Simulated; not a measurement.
# A free layer of BN

One table from this session's results is given with a row withheld; the runs are named, their logs left out.

Method: DFT PBE+D3(BJ), scalar-relativistic, plane waves, PAW.

## The structure to begin with

The structure is trigonal, space group P3m1 (No. 156). The conventional cell has a = 2.630 Å, b = 2.630 Å, c = 28.000 Å, α = 90.00°, β = 90.00°, γ = 120.00°. B (site symmetry 3m) has 3 N at 1.55 Å as nearest neighbours. Around N (site symmetry 3m) lie 3 B at 1.55 Å.

Coordinates:

```
CELL_PARAMETERS angstrom
2.63044 0.00000 0.00000
-1.31522 2.27803 0.00000
0.00000 0.00000 28.00000
ATOMIC_POSITIONS crystal
B 0.33333 0.66667 0.50554
N 0.66667 0.33333 0.49446
```

Set-up of the first run:

The sheet is isolated along c: the input cuts the Coulomb interaction between periodic copies.

File input.yaml:

```yaml
crystal:
  lattice:
    - [2.630437226, 0.0, 0.0]
    - [-1.315218613, 2.2780254608, 0.0]
    - [0.0, 0.0, 28.0]
  atoms:
    - { symbol: B, position: [0.3333333333, 0.6666666667, 0.5055357143] }
    - { symbol: "N", position: [0.6666666667, 0.3333333333, 0.4944642857] }
  periodic: [true, true, false]
basis:
  ecutwfc: 420
kpoints:
  mp_grid: { grid: [9, 9, 1] }
hamiltonian:
  xc: pbe
  dispersion: d3bj
scf:
  occupations: { method: gaussian, width: 0.1 }
output:
  forces: true
  stress: true
  eigenvalues: true
```

Among the steps run: Probe: one point at the start; Coarse relaxation; The relaxation; Bands, density of states and charges of the sheet; +2 % Biaxial strain; Biaxial strain: -2 %; +4 % Biaxial strain; -4 % Biaxial strain; Biaxial strain: +7 %.

One of the session's tables, all rows but one given; the rest of the session is left out.

| strain (%) | energy (meV/cell) |
| --- | --- |
| -4 | 215.5 |
| -2 | 51.0 |
| 0 | 0.0 |
| +2 | ? |
| +4 | 175.3 |
| +7 | 498.1 |

Estimate the missing values for strain (%) = +2.

Worked estimate for «energy (meV/cell)». A straight line through the neighbours (0, 0.0) and (4, 175.3) gives 0.0 + (175.3 − 0.0) × (2 − 0) / (4 − 0) = 87.7; a parabola fitted to 4 rows on both sides gives 48.5.

As computed: energy (meV/cell): 46.1. In «energy (meV/cell)» the line misses by +41.6 and the parabola by +2.4.

To keep in mind: Atoms relax at each strain within the cell's symmetry; the sheet stays flat, and buckling was not tested. Warnings in the runs' records: stress scf threshold loose, structure snapped to symmetry.

Wall time of the runs with 2 atoms in the input, where recorded: PBE+D3(BJ) relaxation (5 runs), 6.4 to 8 s each; PBE+D3(BJ) single point (2 runs), 5.3 to 82 s each; PBE+D3(BJ) cell relaxation (2 runs), 32 s to 2.1 min each. They ran on one thread of Intel Xeon at 2.5 GHz (Skylake/Cascade Lake), where recorded. Launch command of the longest: `dft run input.yaml --threads 1 --pin off --max-ram 2560MiB --backend cpu --events-out ev --progress --plain --runs-dir out`. The times give a sense of scale, and aren't a controlled comparison. Some hosts were shared with other jobs. The program was a development build.
